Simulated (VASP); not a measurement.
# SrO in VASP: work function with LDA

Aim: the work function of SrO with LDA.

All numbers are computed with VASP 6.6.1; they aren't measurements. Logs are shortened: lines on timing, memory, paths and dates and some standing lists are left out, and cuts for length are marked.

### 1 The structure

The cell holds a slab with vacuum, 12 atoms: a = 3.589 Å, b = 3.589 Å, c = 26.689 Å, α = 90.00°, β = 90.00°, γ = 90.00°.

The cell was built by a generator and needn't be a form met in nature.

### 2 Work function, LDA

INCAR reads:

```
ALGO = Normal
DIPOL = 0.5 0.5 0.500
EDIFF = 1E-6
ENCUT = 520
IDIPOL = 3
ISIF = 2
ISMEAR = 0
KPAR = 4
LASPH = True
LCHARG = True
LDIPOL = True
LREAL = False
LVACPOTAV = True
LVHAR = True
LWAVE = False
NELM = 80
PREC = Accurate
SIGMA = 0.03
```

KPOINTS reads:

```
k-points
0
Gamma
  7 7 1
```

POSCAR reads:

```
SrO                                     
1.0
    3.5889911900      0.0000000000      0.0000000000
    0.0000000000      3.5889911900      0.0000000000
    0.0000000000      0.0000000000     26.6890000000
  Sr              O             
     6     6
Direct
     0.0000000000000000    0.0000000000000000    0.2631750053976040
     0.5000000000000000    0.5000000000000000    0.3573462009856981
     0.0000000000000000    1.0000000000000000    0.4523741625368696
     0.5000000000000000    0.5000000000000000    0.5476258374631305
     1.0000000000000000    0.0000000000000000    0.6426537990143018
     0.5000000000000000    0.5000000000000000    0.7368249946023959
     0.5000000000000000    0.5000000000000000    0.2657149942470074
     0.0000000000000000    0.0000000000000000    0.3561540349712069
     0.5000000000000000    0.5000000000000000    0.4529484435677597
     1.0000000000000000    1.0000000000000000    0.5470515564322401
     0.5000000000000000    0.5000000000000000    0.6438459650287932
     0.0000000000000000    0.0000000000000000    0.7342850057529927
```

Potentials or basis: VASP PAW LDA potentials, release 64 (Sr_sv, O).

Run with:

```console
cat potpaw_LDA.64/Sr_sv/POTCAR potpaw_LDA.64/O/POTCAR > POTCAR
mpirun -np 4 vasp_std > vasp.out
```

OUTCAR:

```text
EDIFF = 1E-6
   ENCUT = 520
   ISIF = 2
   ISMEAR = 0
   LASPH = True
   LREAL = False
   NELM = 80
   PREC = Accurate

 ion  position               nearest neighbor table
   1  0.000  0.000  0.263-   8 2.48   7 2.54   7 2.54   7 2.54   7 2.54   2 3.57   2 3.57   2 3.57
                             2 3.57   3 5.05
   2  0.500  0.500  0.357-   7 2.45   8 2.54   8 2.54   8 2.54   8 2.54   9 2.55   1 3.57   1 3.57
                             1 3.57   1 3.57   3 3.59   3 3.59   3 3.59   3 3.59   4 5.08
   3  0.000  0.000  0.452-  10 2.53   9 2.54   9 2.54   9 2.54   9 2.54   8 2.57   2 3.59   2 3.59
                             2 3.59   2 3.59   4 3.59   4 3.59   4 3.59   4 3.59   1 5.05   5 5.08
   4  0.500  0.500  0.548-   9 2.53  10 2.54  10 2.54  10 2.54  10 2.54  11 2.57   5 3.59   5 3.59
                             5 3.59   5 3.59   3 3.59   3 3.59   3 3.59   3 3.59   6 5.05   2 5.08
   5  0.000  0.000  0.643-  12 2.45  11 2.54  11 2.54  11 2.54  11 2.54  10 2.55   6 3.57   6 3.57
                             6 3.57   6 3.57   4 3.59   4 3.59   4 3.59   4 3.59   3 5.08
   6  0.500  0.500  0.737-  11 2.48  12 2.54  12 2.54  12 2.54  12 2.54   5 3.57   5 3.57   5 3.57
                             5 3.57   4 5.05
   7  0.500  0.500  0.266-   2 2.45   1 2.54   1 2.54   1 2.54   1 2.54
   8  0.000  0.000  0.356-   1 2.48   2 2.54   2 2.54   2 2.54   2 2.54   3 2.57
   9  0.500  0.500  0.453-   4 2.53   3 2.54   3 2.54   3 2.54   3 2.54   2 2.55
  10  0.000  0.000  0.547-   3 2.53   4 2.54   4 2.54   4 2.54   4 2.54   5 2.55
  11  0.500  0.500  0.644-   6 2.48   5 2.54   5 2.54   5 2.54   5 2.54   4 2.57
  12  0.000  0.000  0.734-   5 2.45   6 2.54   6 2.54   6 2.54   6 2.54

  LATTYP: Found a simple tetragonal cell.
 ALAT       =     3.5889911900
 C/A-ratio  =     7.4363514946

  Lattice vectors:

 A1 = (   3.5889911900,   0.0000000000,   0.0000000000)
 A2 = (   0.0000000000,   3.5889911900,   0.0000000000)
 A3 = (   0.0000000000,   0.0000000000,  26.6890000000)

Analysis of symmetry for initial positions (statically):
=====================================================================
 Subroutine PRICEL returns:
 Original cell was already a primitive cell.

 Routine SETGRP: Setting up the symmetry group for a
 simple tetragonal supercell.

 Subroutine GETGRP returns: Found 16 space group operations
 (whereof  8 operations were pure point group operations)
 out of a pool of 16 trial point group operations.

The static configuration has the point symmetry C_4v.
 The point group associated with its full space group is D_4h.

Analysis of symmetry for dynamics (positions and initial velocities):
=====================================================================
 Subroutine PRICEL returns:
 Original cell was already a primitive cell.
[... 136 lines left out ...]
  Fermi-wavevector in a.u.,A,eV,Ry     =   1.070055  2.022111 15.578920  1.145018
  Thomas-Fermi vector in A             =   2.205754
   LORBIT       =      0    0 simple, 1 ext, 2 COOP (PROOUT), +10 PAW based schemes
   GGA     = CA    functional components
   LHFCALC =     F    Hartree Fock is set to
   AEXX    =    0.0000 exact exchange contribution
   IVDW    =     0    specifies the selected vdW correction
   LEPSILON=     F    determine dielectric tensor
   LRPA    =     F    only Hartree local field effects (RPA)
 non-spin polarized calculation
 Gauss-broadening in eV      SIGMA  =   0.03
  energy-cutoff  :      520.00
  volume of cell :      343.78
 maximum number of plane-waves:      9299
 NGX is ok and might be reduce to    28
   NGX = 13   NGY = 13   NGZ = 99

 number of electron      96.0000035 magnetization

 dipolmoment           0.000000      0.000000     -0.000000 electrons x Angstroem

 Free energy of the ion-electron system (eV)
  ---------------------------------------------------
  ext. energy  EPLUGINS =         0.00000000
  ---------------------------------------------------
  free energy    TOTEN  =       -79.24363081 eV

  energy without entropy =      -79.24363081  energy(sigma->0) =      -79.24363081

 E-fermi :  -0.4708     XC(G=0):  -6.6431

 val. band max:       -0.6925669725   @ k =   0.0000   0.0000   0.0000
 cond. band min:       1.9561023297   @ k =   0.0000   0.0000   0.0000
 fundamental gap:      2.6486693022
 Fermi energy:        -0.4707752944

 k-point     1 :       0.0000    0.0000    0.0000
  band No.  band energies     occupation
      1     -33.1152      2.00000
      2     -33.1151      2.00000
      3     -32.8611      2.00000
      4     -32.7585      2.00000
      5     -32.5879      2.00000
      6     -32.5805      2.00000
[... 589 lines left out ...]
     56       5.3778      0.00000
     57       5.8445      0.00000

------------------------ aborting loop because EDIFF is reached ----------------------------------------

  FORCE on cell =-STRESS in cart. coord.  units (eV):
  Direction    XX          YY          ZZ          XY          YZ          ZX
  --------------------------------------------------------------------------------------
  -------------------------------------------------------------------------------------
  Total       -2.6490896     -2.6490896     -0.0495843      0.0000000      0.0000000     -0.0000000
  in kB      -12.3461099    -12.3461099     -0.2310883      0.0000000      0.0000000     -0.0000000
  external PRESSURE =      -8.3077693 kB  Pullay stress =       0.0000000 kB

 VOLUME and BASIS-vectors are now :
 -----------------------------------------------------------------------------
  energy-cutoff  :      520.00
  volume of cell :      343.78
      direct lattice vectors                 reciprocal lattice vectors
     3.588991190  0.000000000  0.000000000     0.278629829  0.000000000  0.000000000
     0.000000000  3.588991190  0.000000000     0.000000000  0.278629829  0.000000000
     0.000000000  0.000000000 26.689000000     0.000000000  0.000000000  0.037468620

 POSITION                                       TOTAL-FORCE (eV/Angst)
 -----------------------------------------------------------------------------------
      0.00000      0.00000      7.02388         0.000000      0.000000     -0.003056
      1.79450      1.79450      9.53721        -0.000000     -0.000000     -0.002737
      0.00000      0.00000     12.07341         0.000000     -0.000000     -0.004489
      1.79450      1.79450     14.61559         0.000000      0.000000      0.004489
      0.00000      0.00000     17.15179         0.000000      0.000000      0.002737
      1.79450      1.79450     19.66512         0.000000     -0.000000      0.003056
      1.79450      1.79450      7.09167         0.000000      0.000000     -0.000206
      0.00000      0.00000      9.50540         0.000000      0.000000     -0.001745
      1.79450      1.79450     12.08874         0.000000      0.000000      0.001819
      0.00000      0.00000     14.60026         0.000000     -0.000000     -0.001819
      1.79450      1.79450     17.18360         0.000000     -0.000000      0.001745
      0.00000      0.00000     19.59733         0.000000     -0.000000      0.000206
 -----------------------------------------------------------------------------------
    total drift:                                0.000000      0.000000     -0.000000

  FREE ENERGIE OF THE ION-ELECTRON SYSTEM (eV)
  ---------------------------------------------------
  free  energy   TOTEN  =       -79.2436308125 eV

  energy  without entropy=      -79.2436308125  energy(sigma->0) =      -79.24363081

 vacuum level on the upper side and lower side of the slab         3.220         3.220
```

OSZICAR:

```text
N       E                     dE             d eps       ncg     rms          rms(c)
DAV:   1     0.848268710995E+03    0.84827E+03   -0.48317E+04  1172   0.152E+03
DAV:   2    -0.407142131914E+01   -0.85234E+03   -0.82511E+03  1479   0.391E+02
DAV:   3    -0.891373218850E+02   -0.85066E+02   -0.84508E+02  1488   0.111E+02
[... 29 lines left out ...]
DAV:  33    -0.792435934251E+02   -0.54720E-04   -0.66268E-06   973   0.934E-03    0.196E-02
DAV:  34    -0.792436154516E+02   -0.22026E-04   -0.34165E-06   994   0.640E-03    0.246E-02
DAV:  35    -0.792436282768E+02   -0.12825E-04   -0.17595E-06   844   0.554E-03    0.133E-02
DAV:  36    -0.792436302529E+02   -0.19761E-05   -0.52046E-07   799   0.323E-03    0.892E-03
DAV:  37    -0.792436308125E+02   -0.55955E-06   -0.32077E-07   742   0.251E-03
   1 F= -.79243631E+02 E0= -.79243631E+02  d E =-.145044E-26
```

Run time: 3.8 min. Hardware: 4 MPI ranks of AMD EPYC 7R13 (Zen 3), shared host; peak memory 0.39 GiB.

What came out:

```yaml
Free_energy: -79.2436 eV
Largest_force: 0.004 eV/Å
Band_gap_on_the_k_mesh: 2.65 eV, direct
Ionisation_potential_of_the_upper_face: 3.91 eV
```

Forces on the atoms (eV/Å):
```
Sr   0.000  0.000 -0.003
Sr   0.000  0.000 -0.003
Sr   0.000  0.000 -0.004
Sr   0.000  0.000  0.004
Sr   0.000  0.000  0.003
Sr   0.000  0.000  0.003
O    0.000  0.000  0.000
O    0.000  0.000 -0.002
O    0.000  0.000  0.002
O    0.000  0.000 -0.002
O    0.000  0.000  0.002
O    0.000  0.000  0.000
```

Expect the measured gap to be larger: semilocal functionals such as LDA lack the derivative discontinuity.
